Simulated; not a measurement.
Input

```yaml
crystal:
  lattice:
    - [3.0145791467, 0.0, 0.0]
    - [-1.5072895734, 2.6107021228, 0.0]
    - [0.0, 0.0, 10.318131717]
  atoms:
    - { symbol: Ta, position: [0.0, 1.0, 1.0] }
    - { symbol: Ta, position: [0.0, 1.0, 0.5] }
    - { symbol: Ta, position: [0.3333333333, 0.6666666667, 0.25] }
    - { symbol: Ta, position: [0.6666666667, 0.3333333333, 0.75] }
hamiltonian:
  xc: pbe
  pseudopotentials:
    kind: paw
    paw:
      Ta: "pseudopotentials/Ta.paw"
basis:
  ecutwfc: 420
  fft_grid_basis: typed
kpoints:
  mp_grid: { grid: [14, 14, 4], shift: [0, 0, 0] }
magnetization:
  spin_polarized: false
scf:
  occupations: { method: fermi_dirac, width: 0.1 }
  lower_state_search: "off"
output:
  stress: true
```

Output

```
Engine: dft, x86_64-unknown-linux-gnu
Pseudopotentials: kind: paw
Pseudopotential: Ta, paw, valence charge 13, recommended cutoff 420 eV (normal) 
Functional definition: PBE
  parameter kappa = 0.804
  parameter beta = 0.06672455060314922
  exchange = pbe_x(kappa = kappa, mu = beta*pi^2/3)
  correlation = pbe_c(beta = beta)
Crystal: 4 atoms, lattice volume = 81.205 Å³
Basis set: ecut = 420 eV, 1523 PW (Γ)
Bands: 32, of which v1, the nominal top of the filled ones, is band 26 counted from 1 (25 counted from 0)
Symmetry: 24 space group operations
Space group: P63/mmc (ITA 194), of the structure as read, at distance tolerance 4.3e-5 Å
k-points: 72 of 784
Non-local potential: Ta, projectors of the file, l = 0: 3, l = 1: 2, l = 2: 2, l = 3: 1
PAW form: soft (Blöchl's): semilocal exchange-correlation on the pseudo side does not see the compensation charge
PAW one-centre angular grid: Ta, 590 points (default); XC on 64 Gauss nodes
Initial density: superposition of atomic densities (neutral atoms: chi_scale 0, normalization atom), corrected by the library's trained network
Initial wavefunctions: pseudopotential atomic-orbital guess
Functional: x = pbe(κ = 0.804, μ = 0.2195149727645171), c = pbe(β = 0.06672455060314922)
SCF iter   1: F=—  HF=-39727.821705 eV  |F-HF|=—  |Δ(HF+E_count)|=         —  Δρ=5.49e-3  dr2=7.57e-2  ethr=1.77e-3  ⟨swp⟩=4.2  Hψ=8995  notcnv=0
SCF iter   2: F=—  HF=-39727.816608 eV  |F-HF|=—  |Δ(HF+E_count)|=   5.10e-3  Δρ=2.83e-3  dr2=1.56e-2  ethr=1.46e-4  ⟨swp⟩=1.0  Hψ=2880  notcnv=0
SCF iter   3: F=—  HF=-39727.815664 eV  |F-HF|=—  |Δ(HF+E_count)|=   9.44e-4  Δρ=4.69e-4  dr2=1.22e-4  ethr=3.00e-5  ⟨swp⟩=1.3  Hψ=2340  notcnv=0
SCF iter   4: F=—  HF=-39727.815652 eV  |F-HF|=—  |Δ(HF+E_count)|=   1.23e-5  Δρ=7.06e-5  dr2=4.96e-6  ethr=2.35e-7  ⟨swp⟩=2.0  Hψ=2992  notcnv=0
SCF iter   5: F=—  HF=-39727.815651 eV  |F-HF|=—  |Δ(HF+E_count)|=   4.20e-7  Δρ=1.56e-5  dr2=2.12e-7  ethr=9.53e-9  ⟨swp⟩=2.1  Hψ=3014  notcnv=0
SCF iter   6: F=-39727.815651 eV  HF=-39727.815651 eV  |F-HF|=1.43e-9  |Δ(HF+E_count)|=   2.43e-9  Δρ=3.09e-6  dr2=7.16e-9  ethr=1.92e-10  ⟨swp⟩=4.0  Hψ=7181  notcnv=0
SCF 1 converged in 6 iterations: F = -39727.815651 eV  dr2 = 7.16e-9
SCF converged after 6 iterations
Free energy (F): -39727.815651 eV
Harris-Foulkes:  -39727.815651 eV  (|F-HF|=1.43e-9)
Internal energy: -39727.649373 eV  (E = F + TS)
E sigma→0 (E₀):  -39727.732512 eV
Entropy (-TS):   -0.166278 eV (-41.570 meV/atom)
Fermi energy:    16.620381 eV
--- Per-component energies (eV) ---
  E_band       = -542.914108
  E_kinetic    = 1448.939115
  E_local      = -2465.784103  (includes V_loc(G=0)·N_el)
  E_nonlocal   = 54.290792
  E_hartree    = 838.278700
  E_xc         = -868.288896
  E_vxc        = -808.740497  (∫ρ·V_xc dr)
  E_paw        = -33583.724796  (= ΣΔE_a)
  E_vpaw       = -448.175113  (= ΣTr[D̂ρ^β])
  E_aug_tail   = 0.000594  (compensation charges beyond the density's cutoff)
  E_ewald      = -5151.360780
  E_smearing   = -0.166278  (= −TS)
  E_closure    = 0.000000  (closes the sum)
  Σ components = -39727.815651   (vs F -39727.815651, Δ=0.00e0)
--- Stress (GPa, compression-positive) ---
      -12.606665      -0.000000      -0.000000
       -0.000000     -12.606665      -0.000000
       -0.000000      -0.000000     -12.680401
  P = ⅓ Tr σ = -12.6312 GPa (-126.312 kbar)
```

Launched by

```sh
dft run input.yaml --threads 1 --pin off --max-ram 3584MiB --backend cpu --events-out ev --progress --plain --runs-dir out
```

On 1 thread of Intel(R) Xeon(R) Platinum 8259CL CPU @ 2.50GHz (Skylake/Cascade Lake) (shared host) this took about 11 s of wall time and 11 s of CPU time.
